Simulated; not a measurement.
**What DFT gives for PdSI**

```xyz
6
Lattice="2.3146 3.7733 0.0000 2.3146 -3.7733 0.0000 0.0000 0.0000 -9.0863" Properties=species:S:1:pos:R:3 pbc="T T T"
Pd    2.3146   -0.5071   -6.8275
Pd    2.3146    0.5071   -2.2843
I     2.3146    3.7356   -4.5432
I     2.3146   -3.7356    0.0000
S     2.3146    2.1576   -6.8293
S     2.3146   -2.1576   -2.2861
```

The numbers come from plane-wave PAW DFT: r2SCAN, no spin polarisation, 500 eV, 9×9×4 Γ-centred k points, fermi-dirac occupations (width 0.1 eV). Nothing was relaxed.

Question: Is it stable against the elements?

Answer: 0.32 eV an atom against the elements' usual phases (free molecules for gases, crystals otherwise, with no correction for O₂ or N₂), so at this geometry it isn't bound against them. Relaxing would lower it.

Question: Metal or insulator?

Answer: It is a metal, with about 5.1 states/eV a cell as the mean within 0.25 eV of the Fermi level, mostly Pd d (47 %), S p (30 %) and I p (19 %).

Question: Is the cell too large or too small?

Answer: The pressure is -5.6 GPa (compression positive), so with the atoms held at these fractions the cell would first shrink. The principal stresses -9.6, -6.1, -1.2 GPa differ, so its shape would change too.

Question: Which atom feels the largest force, and which way?

Answer: The largest is on Pd1 (and as large on other atoms): 0.23 eV/Å, components (0.00, 0.23, -0.03). It makes 115° with the line to a nearest neighbour, S5 at 2.57 Å.

Origin: a known structure type with other elements, at an estimated volume, so it need not be a known compound. Caveats: many states at the Fermi level without spin polarisation, so a magnetic state may lie lower.

Run time: the run behind this (6 atoms in its input) took 2.9 min of wall time on one thread (processor not recorded). The program was a development build.
